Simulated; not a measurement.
An input:

```yaml
crystal:
  lattice:
    - [7.3698092192, 1.0e-10, 0.0]
    - [-3.6849046096, 6.3824420048, 0.0]
    - [0.0, 0.0, 1.28864198]
  atoms:
    - { symbol: C, position: [0.0, 1.0, 0.0] }
    - { symbol: C, position: [0.3333333333, 0.6666666667, 0.5] }
    - { symbol: C, position: [0.6666666667, 0.3333333333, 0.5] }
hamiltonian:
  xc: rpbe
  pseudopotentials:
    kind: paw
    paw:
      C: "pseudopotentials/C.paw"
basis:
  ecutwfc: 420
  fft_grid_basis: typed
kpoints:
  mp_grid: { grid: [6, 6, 27], shift: [0, 0, 0] }
magnetization:
  spin_polarized: false
scf:
  occupations: { method: fermi_dirac, width: 0.1 }
  lower_state_search: "off"
output:
  stress: true
```

and its output:

```
Engine: dft, x86_64-unknown-linux-gnu
Pseudopotentials: kind: paw
Pseudopotential: C, paw, valence charge 4, recommended cutoff 420 eV (normal) 
Functional definition: RPBE
  parameter kappa = 0.804
  parameter beta = 0.06672455060314922
  exchange = rpbe_x(kappa = kappa, mu = beta*pi^2/3)
  correlation = pbe_c(beta = beta)
Crystal: 3 atoms, lattice volume = 60.614 Å³
Basis set: ecut = 420 eV, 1157 PW (Γ)
Bands: 10, of which v1, the nominal top of the filled ones, is band 6 counted from 1 (5 counted from 0)
Symmetry: 24 space group operations
Space group: P6/mmm (ITA 191), of the structure as read, at distance tolerance 3.9e-5 Å
k-points: 98 of 972
Non-local potential: C, projectors of the file, l = 0: 2, l = 1: 2, l = 2: 1
PAW form: soft (Blöchl's): semilocal exchange-correlation on the pseudo side does not see the compensation charge
PAW frozen core: C, regenerated for the run's functional, and the local potential with it (the file was generated under x = pbe(κ = 0.804, μ = 0.2195149727645171), c = pbe(β = 0.06672455060314922))
PAW one-centre angular grid: C, 110 points (default); XC on 64 Gauss nodes
Initial density: superposition of atomic densities (neutral atoms: chi_scale 0, normalization atom), corrected by the library's trained network
Initial wavefunctions: pseudopotential atomic-orbital guess
Functional: x = rpbe, c = pbe(β = 0.06672455060314922)
SCF iter   1: F=—  HF=-754.075676 eV  |F-HF|=—  |Δ(HF+E_count)|=         —  Δρ=4.56e-3  dr2=4.01e-3  ethr=1.77e-3  ⟨swp⟩=4.9  Hψ=6162  notcnv=0
SCF iter   2: F=—  HF=-754.078813 eV  |F-HF|=—  |Δ(HF+E_count)|=   3.14e-3  Δρ=4.53e-4  dr2=1.75e-4  ethr=3.34e-5  ⟨swp⟩=1.9  Hψ=2332  notcnv=0  defer=15
SCF iter   3: F=—  HF=-754.078853 eV  |F-HF|=—  |Δ(HF+E_count)|=   3.93e-5  Δρ=1.41e-4  dr2=6.76e-6  ethr=1.46e-6  ⟨swp⟩=2.3  Hψ=1533  notcnv=0  defer=15
SCF iter   4: F=—  HF=-754.078859 eV  |F-HF|=—  |Δ(HF+E_count)|=   5.90e-6  Δρ=1.96e-5  dr2=3.69e-7  ethr=5.64e-8  ⟨swp⟩=2.2  Hψ=1502  notcnv=0  defer=15
iter 5 did not close the SCF: its close was put off for the readings that it lacked (scf_convergence_deferred on its scf_iter line)
SCF iter   5: F=-754.078859 eV  HF=-754.078859 eV  |F-HF|=1.29e-9  |Δ(HF+E_count)|=   4.76e-8  Δρ=2.13e-6  dr2=2.53e-9  ethr=3.07e-9  ⟨swp⟩=2.2  Hψ=1486  notcnv=0  defer=15
SCF iter   6: F=-754.078859 eV  HF=-754.078859 eV  |F-HF|=1.19e-11  |Δ(HF+E_count)|=   2.55e-9  Δρ=2.54e-7  dr2=2.48e-11  ethr=2.11e-11  ⟨swp⟩=2.0  Hψ=3348  notcnv=0
SCF 1 converged in 6 iterations: F = -754.078859 eV  dr2 = 2.48e-11
SCF converged after 6 iterations
Free energy (F): -754.078859 eV
Harris-Foulkes:  -754.078859 eV  (|F-HF|=1.19e-11)
Internal energy: -754.041599 eV  (E = F + TS)
E sigma→0 (E₀):  -754.060229 eV
Entropy (-TS):   -0.037260 eV (-12.420 meV/atom)
Fermi energy:    0.124534 eV
--- Per-component energies (eV) ---
  E_band       = -100.262092
  E_kinetic    = 264.358441
  E_local      = -724.196693  (includes V_loc(G=0)·N_el)
  E_nonlocal   = 81.498035
  E_hartree    = 235.067690
  E_xc         = -140.567301
  E_vxc        = -172.850102  (∫ρ·V_xc dr)
  E_paw        = -301.485060  (= ΣΔE_a)
  E_vpaw       = -19.207095  (= ΣTr[D̂ρ^β])
  E_aug_tail   = 0.000023  (compensation charges beyond the density's cutoff)
  E_ewald      = -168.672291
  E_core_change = -0.044443  (= ΣΔE_core)
  E_smearing   = -0.037260  (= −TS)
  E_closure    = -0.000000  (closes the sum)
  Σ components = -754.078859   (vs F -754.078859, Δ=0.00e0)
--- Stress (GPa, compression-positive) ---
        0.248333      -0.000000      -0.000000
       -0.000000       0.248333       0.000000
       -0.000000       0.000000      -1.198405
  P = ⅓ Tr σ = -0.2339 GPa (-2.339 kbar)
```

Launched by

```sh
dft run input.yaml --threads 2 --pin off --max-ram 5120MiB --backend cpu --events-out ev --progress --plain --runs-dir out
```

On 2 threads of AMD EPYC 9R45 96-Core Processor (Zen 5) (shared host) this took about 0.9 s of wall time and 1.6 s of CPU time.
